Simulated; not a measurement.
This Nb₂O₅ structure is the end of a relaxation. The cell was found from a structure generator's guess, not taken from experiment.

All numbers below come from DFT PBE, scalar-relativistic, plane waves, PAW. Cutoff 420 eV, Γ-centred mesh, Gaussian smearing, no spin polarisation.

```cif
data_structure
_symmetry_space_group_name_H-M 'P 1'
_symmetry_Int_Tables_number 1
_cell_length_a 5.0975
_cell_length_b 5.0975
_cell_length_c 5.8461
_cell_angle_alpha 114.453
_cell_angle_beta 114.453
_cell_angle_gamma 89.880
_cell_volume 123.22
loop_
_atom_site_label
_atom_site_type_symbol
_atom_site_fract_x
_atom_site_fract_y
_atom_site_fract_z
_atom_site_occupancy
Nb1 Nb 0.29844 0.29844 0.59718 1
Nb2 Nb 0.70716 0.70716 0.40271 1
O1 O 0.97812 0.97812 0.39728 1
O2 O 0.01237 0.57431 0.60761 1
O3 O 0.57431 0.01237 0.60761 1
O4 O 0.41074 0.41074 0.38661 1
O5 O 0.50952 0.50952 0.99934 1
```

Formation energies are uncorrected and refer to the elements' standard structures at the same level (O₂ as a molecule).

Task: What space group does it have?

Result: Cm (No. 8). Conventional cell: a = 7.217 Å, b = 7.201 Å, c = 5.846 Å, β = 125.8°. Around Nb on its first site lie 3 O at 1.83–1.91 Å and 2 O at 2.03 Å; around Nb on its second site lie 4 O at 1.85–1.97 Å and 1 O at 2.09 Å; O on a site of symmetry m is surrounded by 2 Nb at 1.88–1.97 Å; O on a site of symmetry 1 is surrounded by 1 Nb at 1.85 Å and 1 Nb at 2.03 Å; 2 more sites not described.

Task: How far does it lie from the elements in energy?

Result: −2.627 eV/atom. It lies below the elements, which doesn't yet make it stable against other compounds or structures.

Task: Is it a metal?

Result: No, the gap on the 6×6×6 mesh is 2.36 eV.

The last run used a 6×6×6 mesh for its 7-atom cell and Gaussian smearing of 0.02 eV. Kohn–Sham gaps at this level usually fall short of measured ones. This cell was reached by moving the atoms of another relaxed cell at random and relaxing again, last within the group found; it had no such test of its own.

Wall-clock times with 7 atoms in the input, where recorded: PBE single point, 8.8 s; PBE cell relaxation, 2.5 min. They ran on one thread of Arm Neoverse V1. Launch command: `dft run input.yaml --threads 1 --pin off --max-ram 2560MiB --backend cpu --events-out ev --progress --plain --runs-dir out`. Each time covers all that its run computed. The hosts were shared, and the program was a development build.
